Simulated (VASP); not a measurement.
# CaO: convergence, STM pictures by Tersoff and Hamann

CaO, sheet, 4 atoms in the cell. PBE, Tersoff-Hamann STM maps; PAW potentials Ca_sv, O (PBE set). VASP 6.6.1.

Wanted: mean density at the tip within 15 %; corrugation within 0.06 Å.

POSCAR:
```
CaO
1.0
    3.3352680000      0.0000000000      0.0000000000
    3.3352680000      3.3352680000      0.0000000000
    0.0000000000      0.0000000000     18.3975015091
Ca O
2 2
Direct
    0.0000000000      0.0000000000      0.5651583452
    0.0000000000      0.5000000000      0.4348416548
    0.0000000000      0.0000000000      0.4368934999
    0.0000000000      0.5000000000      0.5631065001
```

The series start from k mesh: 14 × 14 × 1; Cutoff ENCUT (eV): 500; SCF threshold EDIFF (eV): 1e-7; PREC: Accurate. Each series keeps the choices made before it, and each single choice may use up half of a tolerance. Times cover all steps of a run.

## k mesh

| k mesh | Mean density at the tip, largest deviation | Corrugation, largest deviation (Å) |
|---|---|---|
| 6 × 6 × 1 | 12 % | 0.017 |
| 8 × 8 × 1 | 13 % | 0.025 |
| 11 × 11 × 1 | 6.9 % | 0.017 |
| 14 × 14 × 1 | 9.7 % | 0.009 |
| 18 × 18 × 1 | 3.6 % | 0.009 |
| 25 × 25 × 1 | 2 % | 0.009 |
| 32 × 32 × 1 (reference) | 0 % | 0.000 |

Chosen: 18 × 18 × 1, the loosest value from which every tighter one stays within half of the tolerance.

## Cutoff ENCUT (eV)

| Cutoff ENCUT (eV) | Mean density at the tip, largest deviation | Corrugation, largest deviation (Å) |
|---|---|---|
| 250 | 15 % | 0.072 |
| 300 | 7.1 % | 0.171 |
| 350 | 2.7 % | 0.048 |
| 400 | 1.4 % | 0.029 |
| 500 | 0.59 % | 0.014 |
| 600 | 0.58 % | 0.025 |
| 750 (reference) | 0 % | 0.000 |

Chosen: 400.

## SCF threshold EDIFF (eV)

| SCF threshold EDIFF (eV) | Mean density at the tip, largest deviation | Corrugation, largest deviation (Å) | Time (s) |
|---|---|---|---|
| 0.001 | 24 % | 0.115 | 56 |
| 0.0001 | 0.39 % | 0.009 | 72 |
| 1e-5 | 0.17 % | 0.000 | 74 |
| 1e-6 | 0.019 % | 0.000 | 78 |
| 1e-7 | 0.019 % | 0.000 | 77 |
| 1e-8 (reference) | 0 % | 0.000 | 94 |

Chosen: 0.0001.

## PREC

| PREC | Mean density at the tip, largest deviation | Corrugation, largest deviation (Å) | Time (s) |
|---|---|---|---|
| Accurate | 0 % | 0.000 | 72 |
| Normal | 12 % | 2.003 | 38 |
| Single | 3.5 % | 0.048 | 68 |

Chosen: Accurate; no other choice that stays within half of the tolerance saves 30 % of the time.

## All choices together

| Input | Mean density at the tip, largest deviation | Corrugation, largest deviation (Å) | Time (s) |
|---|---|---|---|
| program defaults, k points 0.5 per Å apart (naive) | 11 % | 2.012 | 12 |
| chosen settings | 3.5 % | 0.022 | 72 |
| reference settings throughout | 0 % | 0.000 | 617 |

The tolerance is met.

Values of the reference run: Mean density at the tip: 0.0001158, 0.005344, 0.0003855, 0.01479 e/Å³; Corrugation: 0.39, 0.212, 0.397, 0.287 Å.

## The input

INCAR.step1:
```
ALGO = Normal
EDIFF = 1E-4
ENCUT = 400
GGA = PE
ISMEAR = 0
KPAR = 4
LASPH = True
LCHARG = False
LREAL = False
LWAVE = True
NBANDS = 30
NELM = 120
PREC = Accurate
SIGMA = 0.02
```

INCAR.step2, as INCAR.step1 but for:
```
- KPAR = 4
- LWAVE = True
+ EINT = -2.8894 -2.0884
+ ISTART = 1
+ LPARD = True
+ LWAVE = False
+ NBMOD = -2
```

INCAR.step3, as INCAR.step2 but for:
```
- EINT = -2.8894 -2.0884
+ EINT = 0.4173 1.2183
```

INCAR.step4 to INCAR.step5 change the same tag again: EINT = -3.6894 -2.0884, 0.4173 2.0183.

KPOINTS:
```
Automatic mesh
0
Gamma
  18 18 1
  0 0 0
```

Commands (each step's output is kept before the next begins):
```
cat potpaw_PBE.64/Ca_sv/POTCAR potpaw_PBE.64/O/POTCAR > POTCAR
cp INCAR.step1 INCAR
mpirun -np 4 vasp_std > vasp.out
cp INCAR.step2 INCAR
mpirun -np 1 vasp_std > vasp.out
mv PARCHG PARCHG.filled_states
cp INCAR.step3 INCAR
mpirun -np 1 vasp_std > vasp.out
mv PARCHG PARCHG.empty_states
cp INCAR.step4 INCAR
mpirun -np 1 vasp_std > vasp.out
mv PARCHG PARCHG.filled_states_2
cp INCAR.step5 INCAR
mpirun -np 1 vasp_std > vasp.out
mv PARCHG PARCHG.empty_states_2
```

Limits: the tip is a point and the surface isn't relaxed.

The chosen input took VASP 6.6.1 72 s on 4 cores (Intel Xeon 6975P-C (Granite Rapids)), a shared host.

## An input that fails: bias window inside the gap

It ends without the result that was asked for.

Changes against the starting input:
```
(step 2)
- NBMOD = -2
- EINT = -2.8809 -2.0799
+ NBMOD = -3
+ EINT = -0.02 0.02
+ EFERMI = MIDGAP
(step 3)
- NBMOD = -2
- EINT = 0.4111 1.2121
+ NBMOD = -3
+ EINT = -0.02 0.02
+ EFERMI = MIDGAP
(step 4)
- NBMOD = -2
- EINT = -3.6809 -2.0799
+ NBMOD = -3
+ EINT = -0.02 0.02
+ EFERMI = MIDGAP
(step 5)
- NBMOD = -2
- EINT = 0.4111 2.0121
+ NBMOD = -3
+ EINT = -0.02 0.02
+ EFERMI = MIDGAP
```
